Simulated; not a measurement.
Computed with DFT PBE, scalar-relativistic, plane waves, PAW. Settings: cutoff 420 eV, Γ-centred meshes spaced at most about 0.3 Å⁻¹, and about 0.25 Å⁻¹ or finer for metals (2π included), Gaussian smearing. No spin polarisation.

These are static total energies at zero pressure.

Two forms of Ta₄In₃ were relaxed alike.

A.

```yaml
crystal:
  lattice:
    - [5.47022, 0.00000, 0.00000]
    - [-2.73511, 4.73735, 0.00000]
    - [0.00000, 0.00000, 5.27294]
  atoms:
    - { symbol: Ta, position: [0.00000, 0.00000, 0.73539] }
    - { symbol: Ta, position: [0.00000, 0.00000, 0.26461] }
    - { symbol: Ta, position: [0.33333, 0.66667, 0.50000] }
    - { symbol: Ta, position: [0.66667, 0.33333, 0.50000] }
    - { symbol: In, position: [0.50000, 0.00000, 0.00000] }
    - { symbol: In, position: [0.50000, 0.50000, 0.00000] }
    - { symbol: In, position: [0.00000, 0.50000, 0.00000] }
```

B.

```yaml
crystal:
  lattice:
    - [-1.63248, 1.63248, 14.33553]
    - [1.63248, -1.63248, 14.33553]
    - [1.63248, 1.63248, -14.33553]
  atoms:
    - { symbol: Ta, position: [0.83659, 0.83659, 0.00000] }
    - { symbol: Ta, position: [0.27829, 0.27829, 0.00000] }
    - { symbol: Ta, position: [0.16341, 0.16341, 0.00000] }
    - { symbol: Ta, position: [0.72171, 0.72171, 0.00000] }
    - { symbol: In, position: [0.59396, 0.59396, 0.00000] }
    - { symbol: In, position: [0.40604, 0.40604, 0.00000] }
    - { symbol: In, position: [0.00000, 0.00000, 0.00000] }
```

Question: Which is lower in energy, and by how much?

Answer: B is lower, by 259 meV/atom. A has space group P6/mmm (No. 191), 19.5 Å³/atom and no gap on its mesh; B has space group I4/mmm (No. 139), 21.8 Å³/atom and no gap. Counting all near atoms (those within 1.25 times the shortest distance at each site; a plus sign parts nearer from farther groups; a slash parts the counts of unlike sites), A has Ta 1+1+6/15, In 4+8 and B has Ta 13/8+5, In 12/13. The lower one is the more open, so pressure narrows the difference. Even the lower one lies +0.15 eV/atom against the reference forms of the elements (uncorrected), so neither is stable at this level. In A, around Ta on a site of symmetry 6mm lie 1 Ta at 2.48 Å, 1 Ta at 2.79 Å, 6 In at 3.07 Å and 6 Ta at 3.39 Å; Ta on a site of symmetry -6m2 has 6 In at 3.07 Å, 3 Ta at 3.16 Å and 6 Ta at 3.39 Å; around In lie 4 In at 2.74 Å and 8 Ta at 3.07 Å. In B, around Ta on its first site lie 4 Ta at 2.85 Å, 4 In at 3.05 Å and 5 Ta at 3.26–3.29 Å; Ta on its second site is surrounded by 8 Ta at 2.82–2.85 Å, 5 Ta at 3.26–3.29 Å and 1 In at 3.66 Å; In on a site of symmetry 4mm has 4 Ta at 3.05 Å, 4 In at 3.26 Å, 4 In at 3.55 Å and 1 Ta at 3.66 Å; 1 more site not described. Both come from invented guesses. The lowest form computed isn't among them: it has space group Fmmm (No. 69), 21.1 Å³/atom and lies 8 meV/atom below the best shown.

Spin–orbit coupling, which can matter for Ta, is left out. Cells relaxed within their symmetry can be saddle points. Some types were kept out of the candidates beforehand, so the set may lack a known form.
